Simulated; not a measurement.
# CdF2: a single-point run

The task is a single-point run on CdF2. The structure is shown as the input types it.

Computed with an electronic-structure code (density functional or hybrid calculation with the settings of its input, plane waves (as first typed), unless a step's input says otherwise).

**1. The starting structure**

It takes space group Fm-3m (No. 225, cubic). Conventional cell: a = 5.388 Å, b = 5.388 Å, c = 5.388 Å, α = 90.00°, β = 90.00°, γ = 90.00°. Cd (site symmetry m-3m) is surrounded by 8 F at 2.33 Å. Around F (site symmetry -43m) lie 4 Cd at 2.33 Å.

Coordinates:

```xyz
3
Lattice="0.0000 2.6942 2.6942 2.6942 0.0000 2.6942 2.6942 2.6942 0.0000" Properties=species:S:1:pos:R:3 pbc="T T T"
Cd    0.0000    0.0000    0.0000
F     1.3471    1.3471    1.3471
F     4.0413    4.0413    4.0413
```

**2. Input and run**

File input.yaml:

```yaml
crystal:
  lattice:
    - [0.0, 2.6941776812, 2.6941776812]
    - [2.6941776812, 0.0, 2.6941776812]
    - [2.6941776812, 2.6941776812, 0.0]
  atoms:
    - { symbol: Cd, position: [0.0, 0.0, 0.0] }
    - { symbol: F, position: [0.25, 0.25, 0.25] }
    - { symbol: F, position: [0.75, 0.75, 0.75] }
kpoints:
  mp_grid: { grid: [6, 6, 6] }
hamiltonian:
  xc: pbe
scf:
  occupations: { method: fixed }
  n_extra_bands: 4
  mixing: { beta: 0.005 }
  max_iter: 70
output:
  forces: true
  stress: true
  eigenvalues: true
```

Run with:

```console
$ dft run input.yaml --threads 4 --pin off --max-ram 3686MiB --backend cpu --events-out ev --progress --plain --runs-dir out
```

What happens when this is run?

This run ends as converged. Convergence says nothing about whether the input makes sense.

In the input, scf.mixing.beta is 0.005. The risk: mixing too weak. Here it converged all the same; such a setting changes the road, not the converged state.

The test: delete scf.mixing.beta (the default then holds).

Timing: of two timed runs behind this (inputs of 3 atoms), the shorter needed 0.85 s of wall time and the longer 0.9 s, on 4 threads (processor not recorded). Among them: PBE single point, 0.9 s. The program was a development build.
